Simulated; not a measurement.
Level of theory: DFT PBE, scalar-relativistic, plane waves, PAW. All cells share a 420 eV cutoff and Γ-centred k meshes spaced at most about 0.3 Å⁻¹ (about 0.25 or finer for metals, 2π included). No spin polarisation in the final relaxations.

Temperature and zero-point effects are left out. All come from trial cells, and lower structures may exist.

Task: Which of these relaxed structures of LuHf₂O₂ is the lowest in energy?
A.

```
Lu Hf O
1.0
     2.76176   -5.15708    0.00000
     2.76176    5.15708    0.00000
     0.00000    0.00000    3.22192
Lu Hf O
1 2 2
Direct
  0.50000 0.50000 0.00000
  0.83778 0.16222 0.50000
  0.16222 0.83778 0.50000
  0.77491 0.77491 0.50000
  0.22509 0.22509 0.50000
```

B.

```
Lu Hf O
1.0
     3.41771    0.00000    0.00000
    -1.70886    2.95983    0.00000
     0.00000    0.00000    8.89485
Lu Hf O
1 2 2
Direct
  0.00000 0.00000 0.00000
  0.66667 0.33333 0.68170
  0.33333 0.66667 0.31830
  0.66667 0.33333 0.40330
  0.33333 0.66667 0.59670
```

C.

```
Lu Hf O
1.0
     3.26141   -4.54728    0.00000
     3.26141    4.54728    0.00000
     0.00000    0.00000    2.94441
Lu Hf O
1 2 2
Direct
  0.00000 0.00000 0.00000
  0.65352 0.34648 0.50000
  0.34648 0.65352 0.50000
  0.67265 0.67265 0.00000
  0.32735 0.32735 0.00000
```

D.

```
Lu Hf O
1.0
     3.42699    0.00000    0.00000
     0.00000    3.42699    0.00000
     0.00000    0.00000    7.87686
Lu Hf O
1 2 2
Direct
  0.00000 0.00000 0.00000
  0.50000 0.50000 0.66928
  0.50000 0.50000 0.33072
  0.50000 0.00000 0.50000
  0.00000 0.50000 0.50000
```

Result: A. It has space group Cmmm (No. 65); the next, B, with space group P-3m1 (No. 164), lies 79 meV/atom higher. Counting O atoms around Hf and Lu (those within 1.25 times the shortest such distance or 1.15 times the sum of covalent radii; a plus sign parts nearer from farther groups; the shortest distance is added where it is long for a bond), the lowest has Lu 4, Hf 2 and the next has Lu 6 from 4.1 Å, Hf 3+1.

Spin–orbit coupling, which can matter for Hf, is left out. In Cmmm at 18.4 Å³/atom, P-3m1, P4/mmm, Cmmm at 17.5 Å³/atom an odd number of electrons in the primitive cell allows no gap without spin; a larger cell or a magnetic state could open one. A magnetic state wasn't ruled out in cells without spin, among them Cmmm at 18.4 Å³/atom, P-3m1. Cells relaxed within their symmetry can be saddle points. Some structure types and database cells were kept out of the candidates from the start, so a known form may be missing.

Cost: 4 of the runs behind this (PBE cell relaxation; inputs of 5 atoms) took 2.9 to 6.7 min of wall time each, on one thread of Intel Xeon Platinum 8259CL (Skylake/Cascade Lake). Launch command: `dft run input.yaml --threads 1 --pin off --max-ram 2560MiB --backend cpu --events-out ev --progress --plain --runs-dir out`. The hosts were shared, so the times are rough. The program was a development build.
